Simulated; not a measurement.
**Relaxing NaOs₂**

Computed with an electronic-structure code, DFT PBE, scalar-relativistic, plane waves, PAW. Cutoff 420 eV, Γ-centred k mesh, Gaussian smearing, no spin polarisation in the final step.

The start puts NaOs₂ on the sites of a reported ThCu2 cell (P6/mmm, No. 191), with Na in place of Th, Os in place of Cu, at a guessed volume.

```yaml
crystal:
  lattice:
    - [4.06566, 0.00000, 0.00000]
    - [-2.03283, 3.52096, 0.00000]
    - [0.00000, 0.00000, 3.20973]
  atoms:
    - { symbol: Na, position: [0.00000, 0.00000, 0.00000] }
    - { symbol: Os, position: [0.33333, 0.66667, 0.50000] }
    - { symbol: Os, position: [0.66667, 0.33333, 0.50000] }
```

Cell and atoms relax at zero pressure; the relaxation can't lower the symmetry of the start. After a coarse first stage the cell is made exact in the group found at 0.06 Å.

Formation energies are uncorrected and refer to the elements' standard structures at the same level.

(1) What does it relax into?

(2) What are its volume, energy, density and gap?

## Answers

(1) It keeps P6/mmm (No. 191), but not the shape of the type it started on. Conventional cell: a = 4.699 Å, c = 2.500 Å. Na has 2 Na at 2.50 Å and 12 Os at 2.99 Å; Os is coordinated by 2 Os at 2.50 Å, 3 Os at 2.71 Å and 6 Na at 2.99 Å.

```cif
data_structure
_symmetry_space_group_name_H-M 'P6/mmm'
_symmetry_Int_Tables_number 191
_cell_length_a 4.6990
_cell_length_b 4.6990
_cell_length_c 2.5004
_cell_angle_alpha 90.000
_cell_angle_beta 90.000
_cell_angle_gamma 120.000
_cell_volume 47.81
loop_
_atom_site_label
_atom_site_type_symbol
_atom_site_symmetry_multiplicity
_atom_site_Wyckoff_symbol
_atom_site_fract_x
_atom_site_fract_y
_atom_site_fract_z
_atom_site_occupancy
Na1 Na 1 a 0.00000 0.00000 0.00000 1
Os1 Os 2 d 0.33333 0.66667 0.50000 1
```

(2) The volume per atom is 15.94 Å³, the density is 14.01 g/cm³ and the energy over the elements is 1.00 eV/atom. The gap on the 12×12×18 mesh is 0 eV (a metal).

The final run used a 12×12×18 mesh on its 3-atom cell and 0.10 eV smearing. For metals, differences of a few meV/atom aren't resolved. Spin–orbit coupling is left out. Symmetry constrained the relaxation, so the result can be a saddle point. The steps took roughly 40 core-seconds in all.

Cost: 3 runs of about 0.7 core-minutes in all, on Intel Xeon 6975P-C (Granite Rapids) (shared hosts).